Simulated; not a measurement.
**Pressure against volume in VF3**

The cell was reached from a generator's guess, though it ends in a space group that the part of the Crystallography Open Database at hand lists for this formula.

Computed with DFT PBE, scalar-relativistic, plane waves, PAW. Cutoff 420 eV, Γ-centred 6×6×6 mesh (8-atom cell), Gaussian smearing of 0.10 eV, collinear spin.

```
CELL_PARAMETERS angstrom
2.64720 1.52836 4.49770
-2.64720 1.52836 4.49770
0.00000 -3.05672 4.49770
ATOMIC_POSITIONS crystal
V 0.00000 0.00000 0.00000
V 0.50000 0.50000 0.50000
F 0.75000 0.32958 0.17042
F 0.32958 0.17042 0.75000
F 0.17042 0.75000 0.32958
F 0.25000 0.67042 0.82958
F 0.67042 0.82958 0.25000
F 0.82958 0.25000 0.67042
```

The cell was set to several volumes, with shape and atoms relaxed at each where symmetry leaves them free. Pressure is positive in compression, and energies count from the lowest row. No row has a gap on its mesh.

```
row  V (Å³/atom)  P (GPa)  ΔE (meV/atom)  largest moment (μB)
  1       12.010     3.48           15.0                 1.53
  2       12.420        ?              ?                    ?
  3       12.829     1.36            3.3                 1.53
  4       13.238     0.68            0.8                 1.53
  5       13.648     0.01            0.0                 1.53
  6       14.057    -0.53            0.5                 1.53
  7       14.467    -0.97            1.9                 1.53
  8       15.013    -2.82            6.5                 1.54
```

Question: Find B = −V·ΔP/ΔV from rows 4 and 6 and from rows 1 and 3, and from the two its slope B′ and its value B0 at zero pressure.

Answer: Rows 4 and 6 give −(13.238 + 14.057)/2 × (-0.53 − (0.68))/(14.057 − 13.238) = 20.2 GPa at a mean pressure of 0.08 GPa. Rows 1 and 3 give −(12.010 + 12.829)/2 × (1.36 − (3.48))/(12.829 − 12.010) = 32.1 GPa at a mean pressure of 2.42 GPa. So B′ = (32.1 − 20.2)/(2.42 − (0.08)) = 5.09 and B0 = 20.2 − 5.09 × (0.08) = 19.8 GPa. A third-order Birch–Murnaghan fit to all the energies gives B0 = 19.0 GPa and B′ = 4.0.

Question: Estimate the pressure and energy of row 2.

Answer: From row 5, V0 = 13.648 × (1 + (0.01)/19.8) = 13.655 Å³/atom. Murnaghan's form P = (B0/B′)·[(V0/V)^B′ − 1] gives (19.8/5.09) × [(13.655/12.420)^5.09 − 1] = 2.41 GPa; the computed pressure is 2.28 GPa, so the estimate is off by +0.13 GPa. The work of compression from row 3, with the mean of the two pressures, gives ΔE = 3.3 + (2.41 + 1.36)/2 × (12.829 − 12.420)/160.2 × 1000 = 8.1 meV/atom (1 eV/Å³ = 160.2 GPa); the computed value is 7.8 meV/atom. Its largest moment is 1.53 μB.

In such compounds of V a zero gap at this level may well be an artefact, since no Hubbard U is applied. Another magnetic order may lie lower. All volumes keep the k mesh of the relaxed cell. A later test with randomly moved atoms came back to the same energy, though modes that don't fit the test's cell weren't probed.

Wall time of the runs with 8 atoms in the input, where recorded: PBE fixed-volume relaxation (7 runs), 30 to 37 s each; PBE cell relaxation (2 runs), 8.8 to 69 s each. They ran on one thread of AMD EPYC 9R45 (Zen 5). Launch command: `dft run input.yaml --threads 1 --pin off --max-ram 2560MiB --backend cpu --events-out ev --progress --plain --runs-dir out`. Each time covers all that its run computed. The hosts were shared, so the times are rough. The program was a development build.
